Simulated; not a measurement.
The calculation used an electronic-structure code, DFT PBE, scalar-relativistic, plane waves, PAW. Settings: cutoff 420 eV, Γ-centred meshes spaced at most about 0.3 Å⁻¹, and about 0.25 Å⁻¹ or finer for metals (2π included), Gaussian smearing. Spin is collinear in cells that carry moments; the others ran without spin or lost their moments.

These are static total energies at zero pressure.

Problem. Order these relaxed structures of TiB2N3 by energy, lowest first, with the energy over the lowest of them.
1.
(no moments)
```xyz
6
Lattice="2.4435 1.4108 3.3389 -2.4435 1.4108 3.3389 0.0000 -2.8215 3.3389" Properties=species:S:1:pos:R:3 pbc="T T T"
Ti    0.0000    0.0000    0.0000
B     0.0000    0.0000    7.9801
B     0.0000    0.0000    2.0367
N     1.2217    0.7054    1.6695
N    -1.2217    0.7054    1.6695
N     0.0000   -1.4108    1.6695
```

2.
(parallel moments up to 0.6 μB)
```xyz
6
Lattice="3.1110 0.0000 0.0000 0.0000 3.1110 0.0000 0.0000 0.0000 7.2491" Properties=species:S:1:pos:R:3 pbc="T T T"
Ti    1.5555    1.5555    3.6245
B     1.5555    1.5555    0.0000
B     0.0000    0.0000    0.0000
N     0.0000    0.0000    3.6245
N     1.5555    0.0000    0.0000
N     0.0000    1.5555    0.0000
```

Solution. 1 (0 meV/atom), 2 (564 meV/atom). Forms: cell 1 R-3m; cell 2 P4/mmm. Both come from invented guesses.

No dispersion correction is applied, so the spacing and binding between layers, chains or molecules are poorly described (P4/mmm), and this can change margins and order among such cells. The magnetic state reached may not be the lowest. Cells relaxed within their symmetry can be saddle points. Some candidate types were left out of the draw beforehand, so a known form may be missing.
